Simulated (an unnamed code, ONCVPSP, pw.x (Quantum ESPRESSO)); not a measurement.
# Equation-of-state test of one ONCV potential (calcium)

```json
{
 "Element": "Ca",
 "Generator": "ONCVPSP 4.0.1.1 (patched build)",
 "Type": "optimised norm-conserving Vanderbilt (ONCV)",
 "Functional": "PBE",
 "Relativity": "scalar-relativistic",
 "Frozen core": "[Ar]",
 "Valence charge": "2",
 "Reference configuration": "4s1.75 4p0.25",
 "Partial waves": "4s: rc 3.00 bohr, ncon 4, nbas 8, qcut 2.7 1/bohr, 2 projectors, debl 1.8 Ha; 4p: rc 3.25 bohr, ncon 4, nbas 7, qcut 2.7 1/bohr, 3 projectors, debl 3.8 Ha; d scattering state at 0.36 Ha: rc 2.55 bohr, ncon 4, nbas 9, qcut 3.8 1/bohr, 1 projector; f scattering state at 0.18 Ha: rc 3.05 bohr, ncon 4, nbas 9, qcut 3.8 1/bohr, 2 projectors, debl 2.7 Ha",
 "Local potential": "polynomial inside 2.45 bohr (lpopt 5, dvloc0 0 Ha)",
 "Core correction": "none"
}
```

In the d channel the program set the typed energies aside and used -0.082 Ha.

Atomic tests: cutoffs needed: 2.0 Ha and 2.7 Ha (the cutoffs (Ha) at which the residual kinetic energy of the hardest occupied pseudo-wave falls to 1 and 0.1 mHa per electron) The cutoffs count occupied waves only; projector 1 of the d channel, the hardest unoccupied one, needs 41 Ha at the loose tolerance.; ghost test: no bound ghost flagged; GHOST(+) flagged for s at 54.5 eV, p at 228.0 eV; largest excitation error: +100 meV (all-electron minus pseudo) for 4s0 4p1, out of 4 test configurations.

Crystal test: bcc Ca in pw.x 7.5, no spin, 11³ k-points, Fermi–Dirac smearing 0.01 Ry, cutoffs 35/140 Ry. The reference is all-electron LAPW (unnamed code) with the same functional, mesh and smearing; V0 and B0 come from Birch–Murnaghan fits to the pressures at five volumes. Errors are pseudo minus all-electron; Δ is the rms difference of the E(V) curves that follow from these fits, minima aligned, over ±6 % about the mean V0. Mesh and smearing are coarse, so the numbers serve the comparison and aren't converged zero-temperature values; the lattice is a test structure that the element need not adopt.

| V (Å³/atom) | P all-electron (GPa) | P pseudo (GPa) |
| --- | --- | --- |
| 40.073 | 0.96 | -0.89 |
| 41.127 | 0.46 | -1.20 |
| 42.182 | 0.00 | -1.49 |
| 43.237 | -0.40 | -1.75 |
| 44.291 | -0.77 | -1.98 |

All-electron: a0 = 4.386 Å (V0 = 42.19 Å³/atom), B0 = 17.2 GPa.

Pseudopotential: mean pressure error (GPa): -1.51. The pressure does not cross zero within the volumes sampled, so no fit is given. This is a poor potential for the solid.

At the middle volume, how do free energy and pressure move when the wave cutoff is lowered (ecutrho kept at four times it)?

```tsv
cutoff (Ry)	shift of F (meV/atom)	shift of P (GPa)
16	+57.4	-0.41
21	+41.1	-0.01
28	+4.1	-0.09
```

Input at the middle volume:

```
&control
  calculation='scf', prefix='x', pseudo_dir='./', outdir='./tmp', tstress=.true., disk_io='low'
/
&system
  ibrav=0, nat=1, ntyp=1, ecutwfc=35, ecutrho=140, nbnd=8,
  occupations='smearing', smearing='fd', degauss=0.01
/
&electrons
  conv_thr=1e-09, mixing_beta=0.4, electron_maxstep=70
/
ATOMIC_SPECIES
Ca 1.0 Ca.UPF
CELL_PARAMETERS angstrom
  -2.19291800 2.19291800 2.19291800
  2.19291800 -2.19291800 2.19291800
  2.19291800 2.19291800 -2.19291800
ATOMIC_POSITIONS crystal
Ca 0.0000 0.0000 0.0000
K_POINTS automatic
11 11 11 0 0 0
```

```bash
pw.x < Ca.scf.in > Ca.scf.out
```

Lines of the output:

```
Message from routine setup:
     using ibrav=0 with symmetry is DISCOURAGED, use correct ibrav instead
     lattice parameter (alat)  =       7.1776  a.u.
     unit-cell volume          =     284.6582 (a.u.)^3
     number of electrons       =         2.00
     number of Kohn-Sham states=            8
     kinetic-energy cutoff     =      35.0000  Ry
     charge density cutoff     =     140.0000  Ry
     scf convergence threshold =      1.0E-09
     Exchange-correlation= PBE
     number of k points=    56  Fermi-Dirac smearing, width (Ry)=  0.0100
     iteration #  1     ecut=    35.00 Ry     beta= 0.40
     total energy              =      -1.44955778 Ry
     estimated scf accuracy    <       0.00216205 Ry
     iteration #  2     ecut=    35.00 Ry     beta= 0.40
     total energy              =      -1.45192507 Ry
     estimated scf accuracy    <       0.00208726 Ry
     iteration #  3     ecut=    35.00 Ry     beta= 0.40
     negative rho (up, down):  2.857E-06 0.000E+00
     total energy              =      -1.45303247 Ry
     estimated scf accuracy    <       0.00104086 Ry
     iteration #  4     ecut=    35.00 Ry     beta= 0.40
     total energy              =      -1.45361703 Ry
     estimated scf accuracy    <       0.00002490 Ry
     iteration #  5     ecut=    35.00 Ry     beta= 0.40
     c_bands:  1 eigenvalues not converged
     c_bands:  1 eigenvalues not converged
     total energy              =      -1.45420242 Ry
     estimated scf accuracy    <       0.00000322 Ry
     iteration #  6     ecut=    35.00 Ry     beta= 0.40
     total energy              =      -1.45427737 Ry
     estimated scf accuracy    <       0.00000499 Ry
     iteration #  7     ecut=    35.00 Ry     beta= 0.40
     total energy              =      -1.45430037 Ry
     estimated scf accuracy    <       0.00000090 Ry
     iteration #  8     ecut=    35.00 Ry     beta= 0.40
     total energy              =      -1.45432175 Ry
     estimated scf accuracy    <       0.00000004 Ry
     iteration #  9     ecut=    35.00 Ry     beta= 0.40
     total energy              =      -1.45432221 Ry
     estimated scf accuracy    <       0.00000001 Ry
     iteration # 10     ecut=    35.00 Ry     beta= 0.40
     the Fermi energy is     1.6911 ev
!    total energy              =      -1.45432221 Ry
     estimated scf accuracy    <          8.6E-10 Ry
     smearing contrib. (-TS)   =      -0.00658934 Ry
     The total energy is F=E-TS. E is the sum of the following terms:
     one-electron contribution =       1.02765082 Ry
     hartree contribution      =       0.00197782 Ry
     xc contribution           =      -0.72098078 Ry
     ewald contribution        =      -1.75638074 Ry
     convergence has been achieved in  10 iterations
          total   stress  (Ry/bohr**3)                   (kbar)     P=      -14.90
```

The run at the middle volume (56 k-points, 10 iterations) took about 18 s on one core of a shared host (Neoverse-N1, 64 threads, 124 GiB, load 54).
